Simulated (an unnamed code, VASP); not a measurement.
# GaN (F-43m) in two plane-wave programs, part 3 of 3

One calculation is typed for both programs; each brings its own data sets. How far apart do they land? The cell is taken from a series of runs on this material, whose earlier steps may have relaxed, scaled, displaced or heated it; both programs get it as it stands.

VASP 6.6.1 and the unnamed code.

So far. Step 6 (VASP: single point, r2SCAN, pair 2): The run ends at a pressure of -12.25 GPa, with forces up to 0.051 eV/Å.

## 8. VASP: single point, r2SCAN, pair 3

Level of this step: r2SCAN; plane waves and PAW (Ga_d, N) (VASP).

With cell and atoms fixed, the geometry can't cause a difference; cores, projectors, grids and the points listed under the comparison can.

File INCAR:

```
SYSTEM = Ga12N11
PREC = Accurate
ENCUT = 580
EDIFF = 1E-06
NELM = 120
ISMEAR = 0
SIGMA = 0.01
LREAL = .FALSE.
ALGO = Normal
METAGGA = R2SCAN
LASPH = .TRUE.
NELECT = 210
NBANDS = 130
LORBIT = 11
LWAVE = .FALSE.
LCHARG = .FALSE.
ISIF = 2
ISYM = 0
GGA_COMPAT = .FALSE.
EFERMI = MIDGAP
LMIXTAU = .TRUE.
KPAR = 4
```

File POSCAR:

```
Ga12N11
1.0
    0.0000000000      4.4981938865      4.4981938865
    4.4981938865      0.0000000000      4.4981938865
    6.7472908298      6.7472908298      0.0000000000
Ga N
12 11
Direct
    0.9995890203      0.0018817833      0.9992073848
    0.0001433755      0.0025575390      0.3310003901
    0.9991534641      0.0014647805      0.6672553318
    0.9994358526      0.4997586327      0.9997829631
    0.0057374832      0.4997108925      0.3308457720
    0.9990955861      0.4989192158      0.6676742836
    0.4974756264      0.0017380275      0.9997164886
    0.4970300809      0.0089070285      0.3306511022
    0.4965910800      0.0014134669      0.6676671056
    0.4978115110      0.5001672913      0.0008481650
    0.4987669400      0.5012348570      0.3318301465
    0.4950545263      0.4973338436      0.6732417560
    0.1240015535      0.1263009269      0.0825894253
    0.1232800824      0.1257643640      0.4168054485
    0.1235374308      0.1258421898      0.7500023797
    0.1212061223      0.6263712776      0.0841036770
    0.1229685680      0.6270823666      0.4170407730
    0.1249285097      0.6270654339      0.7478225906
    0.6240810090      0.1235957676      0.0839978314
    0.6246727400      0.1254088734      0.4170391378
    0.6247803030      0.1272401636      0.7477850053
    0.6242176594      0.6264808267      0.0831934576
    0.6241058210      0.6264124850      0.7488075597
```

File KPOINTS:

```
Points of the shifted mesh
8
Reciprocal
 0.2500000000  0.2500000000  0.2500000000 1
 0.2500000000  0.2500000000  0.7500000000 1
 0.2500000000  0.7500000000  0.2500000000 1
 0.2500000000  0.7500000000  0.7500000000 1
 0.7500000000  0.2500000000  0.2500000000 1
 0.7500000000  0.2500000000  0.7500000000 1
 0.7500000000  0.7500000000  0.2500000000 1
 0.7500000000  0.7500000000  0.7500000000 1
```

The projector-augmented-wave data sets are Ga_d and N (PBE family, release 64).

On the command line:

```
mpirun -np 4 vasp_std
```

Numbers of over 12 decimals in the logs are rounded to 6 here.

What it wrote:

```text
[... set-up lines as in an earlier step ...]
 entering main loop
       N       E                     dE             d eps       ncg     rms          rms(c)
DAV:   1     0.333790319280E+04    0.33379E+04   -0.87703E+04  2312   0.330E+03
DAV:   2     0.631495078745E+03   -0.27064E+04   -0.25202E+04  2080   0.954E+02
DAV:   3    -0.191998223713E+03   -0.82349E+03   -0.76655E+03  2512   0.317E+02
DAV:   4    -0.301547462247E+03   -0.10955E+03   -0.10658E+03  2328   0.117E+02
DAV:   5    -0.312110190161E+03   -0.10563E+02   -0.10461E+02  3152   0.367E+01BRMIX: very serious problems
 the old and the new charge density differ
 old charge density:   211.00000 new  210.00000
BRMIX: very serious problems
 the old and the new charge density differ
 old charge density:   211.00000 new  210.00000
BRMIX: very serious problems
 the old and the new charge density differ
 old charge density:   211.00000 new  210.00000
BRMIX: very serious problems
 the old and the new charge density differ
 old charge density:   211.00000 new  210.00000
    0.239E+01
DAV:   6    -0.271038082881E+03    0.41072E+02   -0.60158E+01  3408   0.583E+01    0.764E+00
DAV:   7    -0.255603365845E+03    0.15435E+02   -0.15105E+01  2392   0.154E+01    0.546E+00
DAV:   8    -0.267712400029E+03   -0.12109E+02   -0.63695E+00  2480   0.311E+01    0.267E+00
DAV:   9    -0.254898227787E+03    0.12814E+02   -0.29547E+00  2272   0.115E+01    0.123E+00
[...]
DAV:  22    -0.256978291095E+03    0.13624E-05   -0.98600E-07  1280   0.787E-03    0.175E-03
DAV:  23    -0.256978285432E+03    0.56629E-05   -0.52501E-07  1408   0.223E-02    0.751E-04
DAV:  24    -0.256978285760E+03   -0.32794E-06   -0.69939E-07  1384   0.736E-03
   1 F= -.25697829E+03 E0= -.25697829E+03  d E =0.000000E+00
```

From OUTCAR (step 8):

```text
  Total       -9.5266798     -9.5457464    -11.0463311     -0.6390375     -0.4332591     -0.3851723
  in kB      -55.9005890    -56.0124678    -64.8175890     -3.7497400     -2.5422747     -2.2601114
  external PRESSURE =     -58.9102153 kB  Pullay stress =       0.0000000 kB

 POSITION                                       TOTAL-FORCE (eV/Angst)
 -----------------------------------------------------------------------------------
      6.75041     11.23829      4.50481        -0.000947      0.011802      0.004526
      2.24486      2.23400      0.01215         0.000078      0.016258      0.000428
      4.50875      8.99655      4.50097        -0.016131     -0.003270      0.003938
      8.99384     11.24148      6.74367        -0.005664     -0.005093      0.010992
      4.48011      2.25812      2.27360         0.031628     -0.027737     -0.030330
      6.74923      8.99912      6.73836        -0.008258     -0.011848      0.002714
      6.75320      8.98312      2.24556        -0.008739      0.000524      0.001240
      2.27106      4.46674      2.27580        -0.034917      0.031405     -0.038620
      4.51130      6.73871      2.24012        -0.011157     -0.002811     -0.007001
      2.25557      2.24498      4.48910         0.008803      0.000706     -0.001199
      4.49361      4.48250      4.49820         0.034163      0.040198      0.029537
      6.77966      6.76941      4.46396        -0.015721     -0.035922      0.037736
      1.12538      1.11504      1.12591         0.001613     -0.001824      0.000758
      3.37802      3.36685      1.12025         0.004711     -0.002389     -0.010712
[...]
-----------------------------------------------------------------------------------
    total drift:                               -0.043553      0.034427      0.063265

  FREE ENERGIE OF THE ION-ELECTRON SYSTEM (eV)
  ---------------------------------------------------
  free  energy   TOTEN  =      -256.9782857598 eV

  energy  without entropy=     -256.9782857598  energy(sigma->0) =     -256.97828576

[... 1 part as in an earlier step ...]

[... 2 further parts left out ...]
[key lines of the parts left out:]
E-fermi :   6.1640
```

The run ends at a pressure of -5.89 GPa, with forces up to 0.061 eV/Å.

## 9. The unnamed code: single point, r2SCAN, pair 3

The same cell, functional and mesh now go to the unnamed code.

The cell is taken from a series of runs on this material, whose earlier steps may have relaxed, scaled, displaced or heated it; both programs get it as it stands.

File input.yaml:

```yaml
crystal:
  checkpoint: "../qp1.relax.run"
  host: checkpoint
total_charge: 1
basis:
  ecutwfc: 500
  xc_grid: 2
hamiltonian:
  xc: r2scan
  pseudopotentials: { kind: paw, paw: { folder: soft_1 } }
kpoints:
  mp_grid: { grid: [2, 2, 2], shift: [0.5, 0.5, 0.5] }
scf:
  occupations: { method: fixed }
  max_iter: 100
output:
  forces: true
  eigenvalues: true
  charged_corrections:
    epsilon: 6.0
    static_epsilon: 10.56
    defect_position: [0.625, 0.625, 0.416667]
  eigenstates: { localisation: true }
  populations: true
  band_densities: [{ bands: [v1, v1] }, { bands: [c1, c1] }]
  write_density: true
  write_potential: true
  volumetric_format: npy
  elf: true
checkpoint:
  read: "../qp1.relax.run"
  write: "../qp1.point.run"
  compress: false
  write_wavefunctions: false
  write_every: 100000
```

On the command line:

```
dft run input.yaml --threads 4 --pin off --max-ram 7536MiB --backend cpu --events-out ev --progress --plain --runs-dir out
```

What it wrote:

```text
[...]
Crystal: 23 atoms, lattice volume = 273.046 Å³
Basis set: ecut = 500 eV, 6939 PW (Γ), exchange–correlation on 96×96×144 points (8 copies of the dense FFT grid, shifted against one another)
Bands: 128, of which v1, the nominal top of the filled ones, is band 105 counted from 1 (104 counted from 0)
Symmetry: 1 space group operations
[...]
k-points: 4 of 8 (time reversal used)
[...]
6     Ga     12.1322
     7      N      5.7725
[...]
19      N      5.7680
    20     Ga     12.3101
    21     Ga     12.2688
    22      N      5.7683
  spilling = 0.001565 (of n_electrons = 210.000000)
--- Band densities, each state counted as filled ---
  window                                       electrons  max residual (eV)  cut levels
  bands: [v1, v1]                               2.000000             1.2e-9           0
  bands: [c1, c1]                               2.000000             3.1e-5           0
[key lines of the parts left out:]
SCF converged after 2 iterations
Free energy (F): -49739.391426 eV
Fermi energy:    9.220991 eV
```

Wall time 6.8 s (4 threads of Arm Neoverse V2, shared host); peak memory 1.1 GiB.

## 10. Differences

The two programs side by side:

| quantity | unnamed code | VASP | difference |
| --- | --- | --- | --- |
| gap on the k mesh (eV) | 2.505 | 2.495 | +0.010 |

The largest component of a force difference here is 41 meV/Å. A gap on the mesh is an upper bound, since the band edges may lie between its points. The cell carries a charge of +1 e against a uniform background, so its pressure also hangs on how the neutralising background is counted, and in a defect's cell a gap may be the spacing between its levels.

## 11. Outcome

| Item | Value |
| --- | --- |
| difference in gap on the k mesh (single point, r2SCAN, pair 1) | 0.011 eV |
| r.m.s. force difference (single point, r2SCAN, pair 2) | 19 meV/Å |
| r.m.s. force difference (single point, r2SCAN, pair 3) | 15 meV/Å |

**Reading.** The r.m.s. force difference is 19 meV/Å (single point, r2SCAN, pair 2), beyond the 12 meV/Å picked in this series as the mark of a large difference. What causes the difference of the single point, r2SCAN, pair 2 pair stays open here. What causes the difference of the single point, r2SCAN, pair 3 pair stays open here. 1 further pair of this series is not shown here. How closely two codes agree says nothing of how well the functional describes the real material.

[Lines on the potential files, build, host, timing and source positions are cut from VASP's logs without a mark.]

[Logs are printed without paths, hosts, clocks, repeated set-up lines and the standing remarks that a program may print on its own settings, such as how far it seeks lower states.]

[Hosts, paths, dates, database ids (printed as entryN), source tags and the programs' standing remarks are cut or masked in the printed files.]

[VASP runs that did not converge can be left out without a line of their own.]
